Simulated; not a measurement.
## PbO-type GdP

Method: PBE, scalar-relativistic; collinear spin; PAW, 420 eV, 8×8×10 k-mesh, Gaussian smearing of 0.05 eV. The datasets are the program's generated set soft_2.

Space group P4/nmm:1 (No. 129). a = 5.033 Å, b = 5.033 Å, c = 3.491 Å, α = 90.00°, β = 90.00°, γ = 90.00°
```json
{"atom": "Gd", "site": "2c", "symmetry": "4mm", "x": "0.5000", "y": "0.0000", "z": "0.3634"}
{"atom": "P", "site": "2a", "symmetry": "-4m2", "x": "0.0000", "y": "0.0000", "z": "0.0000"}
```

This is a trial structure: such lanthanide and actinide compounds mostly take the rock-salt structure.

Cell and atoms are those of this level's equilibrium.

The run used a cell of 4 atoms; the mesh refers to it.

```json
{
 "Volume": "22.11 Å³/atom",
 "Band gap": "zero (metallic)",
 "Density of states at the Fermi level": "about 0.1 states/(eV·atom)",
 "Magnetic state": "ferromagnetic",
 "Site spin moments": "Gd 6.91; P -0.06 μB",
 "Spin moment of the cell": "14.02 μB",
 "Bader charges": "Gd 1.48; P -1.48 e",
 "f electrons (orthogonalised atomic orbitals)": "Gd 7.17",
 "Bulk modulus (Birch–Murnaghan)": "54 GPa"
}
```

Problem. Fill in the formation energy from the elements (0 K, uncorrected) (PBE).

Solution. -1.19 eV/atom.

Bader charges against formal ones: Gd +1.48 (+3), P −1.48 (−3). The cations give up 49 % of the formal charge; Bader charges stay under formal ones because the anions' density reaches into the cations' basins, the more so the higher the formal charge and the softer the anion.

Formal charges Gd³⁺, P³⁻ leave Gd³⁺ with an open 4f⁷ shell. The run still finds no gap: within 0.1 eV of the Fermi level the projected states are 48 % Gd 5d, 37 % P 3p, 11 % Gd 4f.

Exchange splits the half-filled 4f shell away from the Fermi level; the metal comes from a small overlap of other bands, which can be the functional's gap error. For elements this heavy, spin–orbit coupling would shift levels and gaps; it isn't included here. The run wasn't fully tested for a lower electronic state. Site moments are of spin, integrated over atomic spheres. The moments were started parallel, and the real magnetic order may be another.

Run times: 5 of the runs behind this (inputs of 4 atoms) needed 81 s to 1.7 min of wall time each (median 88 s), on 2 threads of Arm Neoverse V2. Launch command: `dft run input.yaml --threads 2 --pin off --max-ram 2662MiB --backend cpu --events-out ev --progress --plain --runs-dir out`. The hosts were shared, so the times are rough. The program was a development build.
